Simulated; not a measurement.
**What strain does to NaScO2 (ordering on rocksalt)**

NaScO2 as one 4-atom ordering (R-3m) on the rocksalt lattice, relaxed with r2SCAN in a plane-wave code. The symmetry is R-3m (No. 166, trigonal); a = 3.156 Å, c = 16.187 Å in the conventional setting, 11.64 Å³ an atom. Around Na lie 6 O at 2.42 Å; around Sc lie 6 O at 2.13 Å; around O lie 3 Sc at 2.13 Å and 3 Na at 2.42 Å.

The axes x, y and z are those of this cell:
```yaml
crystal:
  lattice:
    - [1.57818, 0.91116, 5.39573]
    - [-1.57818, 0.91116, 5.39573]
    - [0.00000, -1.82232, 5.39573]
  atoms:
    - { symbol: Na, position: [0.00000, 0.00000, 0.00000] }
    - { symbol: Sc, position: [0.50000, 0.50000, 0.50000] }
    - { symbol: O, position: [0.23485, 0.23485, 0.23485] }
    - { symbol: O, position: [0.76515, 0.76515, 0.76515] }
```

Unstrained: PBE gives an indirect gap of 4.065 eV, from Γ to F; the least direct gap is 4.729 eV at F. With r2SCAN the valence top lies at Γ and the conduction bottom at F, 4.591 eV higher; the smallest vertical gap, at k = (0.100, -1/2, -1/2), is 5.261 eV. With HSE06 the valence top lies at Γ and the conduction bottom at F, 5.829 eV higher; the smallest vertical gap, at F, is 6.554 eV. Meshes: PBE 10×10×10, r2SCAN 10×10×10, HSE06 6×6×6. Strains are changes of length per length. After each strain the atoms were relaxed again with r2SCAN within the symmetry that the strain leaves, so tilts or polar shifts that break it weren't tested; points keep the names that they have in the unstrained zone. These are computed values for a spin-unpolarised cell that may be hypothetical; none is a measurement.

Changes of the least gap in eV (an overlap counts as a negative gap):
```tsv
strain	volume change (%)	space group	PBE	r2SCAN	HSE06	energy rise, r2SCAN (meV/atom)
uniaxial +3.89 % along z	+3.9	R-3m	-0.050	-0.052	-0.055	9.5
biaxial +1.22 % in x and y, z held	+2.5	R-3m	+0.015	+0.012	+0.014	3.8
```

Uniaxial +3.89 % along z, other directions held. HSE06: the gap goes from 5.829 to 5.774 eV (-0.055 eV); with r2SCAN the top three valence levels at Γ, grouped 2+1 from the top over 273 meV, become 2+1 over 422 meV. Stress change with r2SCAN, compression positive: xx -1.22, yy -1.22, zz -6.58 GPa.

Biaxial +1.22 % in x and y, z held. HSE06: the gap goes from 5.829 to 5.843 eV (+0.014 eV); with r2SCAN the top three valence levels at Γ, grouped 2+1 from the top over 273 meV, become 2+1 over 219 meV. Stress change with r2SCAN, compression positive: xx -4.16, yy -4.16, zz -0.91 GPa.

Coordinates of k points refer to the reciprocal vectors of the primitive cell of the runs.

The splittings at Γ are without spin-orbit coupling, which regroups them where it is of like size or larger.

Wall-clock times with 4 atoms in the input: PBE single point (3 runs), 2.2 to 3 s each; r2SCAN single point (3 runs), 4.8 to 5.9 s each; HSE06 single point (3 runs), 70 s to 2.1 min each. They ran on 2 to 4 threads of Intel Xeon Platinum 8488C (Sapphire Rapids), where recorded. Launch command of the longest: `dft run input.yaml --threads 2 --pin off --max-ram 2211MiB --backend cpu --events-out ev --progress --plain --runs-dir out`. Each time covers all that its run computed. Some hosts were shared, so the times are rough. The program was a development build.
